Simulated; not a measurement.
```yaml
crystal:
  lattice:
    - [0.00000, 2.22915, 2.22915]
    - [2.22915, 0.00000, 2.22915]
    - [2.22915, 2.22915, 0.00000]
  atoms:
    - { symbol: O, position: [0.00000, 0.00000, 0.00000] }
    - { symbol: Li, position: [0.25000, 0.25000, 0.25000] }
    - { symbol: Li, position: [0.75000, 0.75000, 0.75000] }
```

```json
{"orbitals": "PBE", "datasets": "hand-made PAW set at its accurate level", "k mesh": "4×4×4", "empty bands": "143", "response cutoff": "200 eV", "wave cutoff": "900 eV", "frequencies": "plasmon pole, fitted at 0 and 22.31i eV", "q → 0 term": "analytic weight of Carrier, Rohra and Görling", "band sums": "cut at the band count"}
```

Program: an electronic-structure code. The Kohn-Sham gap (from Γ to k = (0, -0.5, -0.5)) is 5.19 eV and the electronic dielectric constant on this mesh 2.8.

(1) What G0W0 gap follows between the same band edges?

## Answers

(1) 7.52 eV, a change of +2.33 eV. The valence edge moves by -1.52 eV (Z = 0.79) and the conduction edge by +0.81 eV (Z = 0.86).

The cell is a model at fixed atoms and needn't be the relaxed known crystal. Points k are given in fractions of the reciprocal vectors. The mesh is coarse, so these are values at the stated settings, not converged ones. Band sums or response are cut, so the gap isn't at its basis limit. The gap is read on the mesh, and the crystal's band edges can lie off it.
